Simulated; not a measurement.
The calculation used DFT PBE, scalar-relativistic, plane waves, PAW. Settings: cutoff 420 eV, Γ-centred meshes spaced at most about 0.3 Å⁻¹, and about 0.25 Å⁻¹ or finer for metals (2π included), Gaussian smearing. No spin polarisation.

Each guess is relaxed in cell and atoms at zero pressure, on a coarse mesh first where it starts far from rest and then on a converged one. The steps can't lower the symmetry of the start, but it can rise. Energies are static (0 K, no zero-point motion).

Two unrelaxed guesses for Si2Br:

A.

Space group Fd-3m:1 (No. 227). a = 7.967 Å, b = 7.967 Å, c = 7.967 Å, α = 90.00°, β = 90.00°, γ = 90.00°
```json
{"atom": "Si", "site": "16d", "symmetry": ".-3m", "x": "0.3750", "y": "0.8750", "z": "0.1250"}
{"atom": "Br", "site": "8a", "symmetry": "-43m", "x": "0.2500", "y": "0.2500", "z": "0.2500"}
```

B.

Space group P4_2/mmc (No. 131). a = 4.285 Å, b = 4.285 Å, c = 4.671 Å, α = 90.00°, β = 90.00°, γ = 90.00°
| atom | site | symmetry | x | y | z |
| --- | --- | --- | --- | --- | --- |
| Si | 4i | 2mm. | 0.5000 | 0.0000 | 0.7073 |
| Br | 2f | -4m2 | 0.5000 | 0.5000 | 0.7500 |

Question: Where do they end, and which end is lower?

Answer: A ends lower, by 0.35 eV/atom. A: Fd-3m at 21.1 Å³/atom → Fd-3m at 19.4 Å³/atom; B: P4_2/mmc at 14.3 Å³/atom → P4_2/mmc at 33.0 Å³/atom. Counting Br atoms around Si (those within 1.25 times the shortest such distance or 1.15 times the sum of covalent radii; the shortest distance is added where it is long for a bond), the end of A has Si 6 from 3.2 Å and the end of B has Si 2. The end of B holds Si–Si pairs (shortest 2.39 Å); in the end of A the shortest Si–Si distance is 2.74 Å, near bonding range too. End of A. Conventional cell: a = 7.746 Å. Around Si lie 6 Si at 2.74 Å and 6 Br at 3.21 Å; Br has 12 Si at 3.21 Å and 4 Br at 3.35 Å. End of B. Conventional cell: a = 5.262 Å, c = 7.147 Å. Around Si lie 1 Si at 2.39 Å and 2 Br at 2.70 Å; Br has 4 Si at 2.70 Å.

Ends held by symmetry can be saddle points. Neither end is the lowest form computed: that has space group P2_1/m (No. 11) and lies 0.72 eV/atom below the better end. Even the lowest of the cells shown lies +0.66 eV/atom against the elements. Some types were kept out of the candidates beforehand, so the set may lack a known form.
